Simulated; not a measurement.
input.yaml

```yaml
crystal:
  lattice:
    - [-2.0426592587, 2.0426592587, 2.0426592587]
    - [2.0426592587, -2.0426592587, 2.0426592587]
    - [2.0426592587, 2.0426592587, -2.0426592587]
  atoms:
    - { symbol: "Y", position: [0.0, 0.0, 0.0] }
hamiltonian:
  xc: revpbe
  pseudopotentials:
    kind: paw
    paw:
      "Y": "pseudopotentials/Y.paw"
basis:
  ecutwfc: 420
  fft_grid_basis: typed
kpoints:
  mp_grid: { grid: [18, 18, 18], shift: [0, 0, 0] }
magnetization:
  spin_polarized: false
scf:
  occupations: { method: fermi_dirac, width: 0.1 }
```

and its output:

```
Engine: dft, aarch64-unknown-linux-gnu
Pseudopotentials: kind: paw
Pseudopotential: Y, paw, valence charge 11, recommended cutoff 420 eV (normal) 
Functional definition: revPBE
  parameter kappa = 1.245
  parameter beta = 0.06672455060314922
  exchange = pbe_x(kappa = kappa, mu = beta*pi^2/3)
  correlation = pbe_c(beta = beta)
Crystal: 1 atoms, lattice volume = 34.092 Å³
Basis set: ecut = 420 eV, 675 PW (Γ)
Bands: 10, of which v1, the nominal top of the filled ones, is band 6 counted from 1 (5 counted from 0)
Symmetry: 48 space group operations
Space group: Im-3m (ITA 229), of the structure as read, at distance tolerance 3.2e-5 Å
k-points: 195 of 5832
Non-local potential: Y, projectors of the file, l = 0: 3, l = 1: 2, l = 2: 2, l = 3: 1
PAW form: soft (Blöchl's): semilocal exchange-correlation on the pseudo side does not see the compensation charge
PAW frozen core: Y, regenerated for the run's functional, and the local potential with it (the file was generated under x = pbe(κ = 0.804, μ = 0.2195149727645171), c = pbe(β = 0.06672455060314922))
PAW one-centre angular grid: Y, 590 points (default); XC on 64 Gauss nodes
Initial density: superposition of atomic densities (neutral atoms: chi_scale 0, normalization atom), corrected by the library's trained network
Initial wavefunctions: pseudopotential atomic-orbital guess
Functional: x = revpbe(κ = 1.245, μ = 0.2195149727645171), c = pbe(β = 0.06672455060314922)
SCF iter   1: F=—  HF=-3853.429419 eV  |F-HF|=—  |Δ(HF+E_count)|=         —  Δρ=2.06e-3  dr2=6.29e-4  ethr=1.77e-3  ⟨swp⟩=5.0  Hψ=11063  notcnv=0
SCF iter   2: F=—  HF=-3853.430112 eV  |F-HF|=—  |Δ(HF+E_count)|=   6.93e-4  Δρ=1.31e-3  dr2=2.82e-4  ethr=5.72e-6  ⟨swp⟩=2.1  Hψ=4451  notcnv=0
SCF iter   3: F=—  HF=-3853.430542 eV  |F-HF|=—  |Δ(HF+E_count)|=   4.30e-4  Δρ=2.04e-4  dr2=1.75e-5  ethr=2.56e-6  ⟨swp⟩=2.8  Hψ=3213  notcnv=0
SCF iter   4: F=—  HF=-3853.430538 eV  |F-HF|=—  |Δ(HF+E_count)|=   4.21e-6  Δρ=1.06e-4  dr2=2.76e-6  ethr=1.59e-7  ⟨swp⟩=2.3  Hψ=2696  notcnv=0
iter 5 did not close the SCF: its close was put off for the readings that it lacked (scf_convergence_deferred on its scf_iter line)
SCF iter   5: F=-3853.430538 eV  HF=-3853.430538 eV  |F-HF|=1.00e-9  |Δ(HF+E_count)|=   1.38e-7  Δρ=1.03e-5  dr2=2.05e-8  ethr=2.51e-8  ⟨swp⟩=3.0  Hψ=3243  notcnv=0
SCF iter   6: F=-3853.430538 eV  HF=-3853.430538 eV  |F-HF|=7.36e-10  |Δ(HF+E_count)|=   4.37e-9  Δρ=2.90e-6  dr2=1.97e-9  ethr=1.86e-10  ⟨swp⟩=1.0  Hψ=5758  notcnv=0
SCF 1 converged in 6 iterations: F = -3853.430538 eV  dr2 = 1.97e-9
SCF converged after 6 iterations
Free energy (F): -3853.430538 eV
Harris-Foulkes:  -3853.430538 eV  (|F-HF|=7.36e-10)
Internal energy: -3853.348980 eV  (E = F + TS)
E sigma→0 (E₀):  -3853.389759 eV
Entropy (-TS):   -0.081558 eV (-81.558 meV/atom)
Fermi energy:    9.119932 eV
--- Per-component energies (eV) ---
  E_band       = -126.735030
  E_kinetic    = 303.856042
  E_local      = -626.268437  (includes V_loc(G=0)·N_el)
  E_nonlocal   = 49.354059
  E_hartree    = 198.527697
  E_xc         = -172.932063
  E_vxc        = -198.102654  (∫ρ·V_xc dr)
  E_paw        = -2829.781945  (= ΣΔE_a)
  E_vpaw       = -52.628490  (= ΣTr[D̂ρ^β])
  E_aug_tail   = 0.000003  (compensation charges beyond the density's cutoff)
  E_ewald      = -776.052617
  E_core_change = -0.051719  (= ΣΔE_core)
  E_smearing   = -0.081558  (= −TS)
  E_closure    = 0.000000  (closes the sum)
  Σ components = -3853.430538   (vs F -3853.430538, Δ=0.00e0)
```

Timing: the run behind this took 1.2 s (wall time) on 2 threads (processor not recorded). The program was a development build.
